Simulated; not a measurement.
# BaMn2P2 (ThCr2Si2-type structure)

Computed with an electronic-structure code (plane waves, PAW, 420 eV cutoff): PBE, scalar-relativistic, collinear spin, 10×10×10 k-mesh, Gaussian smearing of 0.05 eV; PAW files: the program's generated set soft_2.

```xyz
5
Lattice="-1.8997 1.8997 6.4216 1.8997 -1.8997 6.4216 1.8997 1.8997 -6.4216" Properties=species:S:1:pos:R:3 pbc="T T T"
Ba    0.0000    0.0000    0.0000
Mn    0.0000    1.8997    3.2108
Mn    1.8997    0.0000    3.2108
P     0.0000    0.0000    4.4661
P     0.0000    0.0000    8.3770
```

The start was a prototype's sites filled with these elements; the Crystallography Open Database holds the compound in this structure.

Magnetic state: ferromagnetic, site spin moments Mn 1.49; P -0.07 μB.

The cell has space group I4/mmm (read at 0.01 Å). In it the stress is -0.01, -0.01, 0.03, 0.00, 0.00, 0.00 GPa and the largest force component 0.000 eV/Å. Each change below starts from this cell, without further relaxation. Stress is in GPa, positive in compression, in the order xx, yy, zz, yz, xz, xy; energies are counted from the cell above and are free energies with the smearing's entropy, which match forces and stress in a metal.

One atom was moved along a Cartesian axis, and these forces appeared. Which atom, and about how far?
```tsv
atom	Fx (eV/Å)	Fy	Fz
Ba1	0.000	0.000	0.241
Mn2	0.000	0.000	-2.100
Mn3	0.000	0.000	0.217
P4	0.000	0.000	0.865
P5	0.000	0.000	0.777
```

Atom 2 (Mn) is moved by 0.20 Å along z; the energy changes by 210.4 meV per cell.

One atom was moved along a Cartesian axis, and these forces appeared. Which atom, and about how far?
```
atom  Fx (eV/Å)     Fy      Fz
 Ba1      0.000  0.000   0.019
 Mn2      0.000  0.000   0.080
 Mn3      0.000  0.000   0.080
  P4      0.000  0.000  -0.206
  P5      0.000  0.000   0.026
```

Atom 4 (P) is moved by 0.02 Å along z; the energy changes by 2.0 meV per cell.

A single strain component, atoms carried along, gave the stress 0.00, -0.01, 0.04, 0.00, 0.74, 0.00. Which component, and about how large?

An engineering strain of -1 % in xz; the energy changes by 2.1 meV per cell.

A single strain component, atoms carried along, gave the stress -0.01, 0.00, 0.04, -0.74, 0.00, 0.00. Which component, and about how large?

An engineering strain of 1 % in yz; the energy changes by 2.1 meV per cell.

No spin–orbit coupling, a notable omission for heavy elements. Site moments are of spin, integrated over atomic spheres. The moments were started parallel, and the real magnetic order may be another. The relaxed cell is 13 % smaller in volume than the cell of this structure in the Crystallography Open Database (21.29 Å³/atom, 1980). A miss this large may not be the functional's alone: the entry can be off stoichiometry, of another temperature or inexact.

Cost: 5 timed runs behind this (inputs of 5 atoms) needed 21 to 73 s of wall time each (median 57 s), on 4 threads of Arm Neoverse V1. Launch command: `dft run input.yaml --threads 4 --pin off --max-ram 7168MiB --backend cpu --events-out ev --progress --plain --runs-dir out`. The hosts were shared with other jobs. The program was a development build.
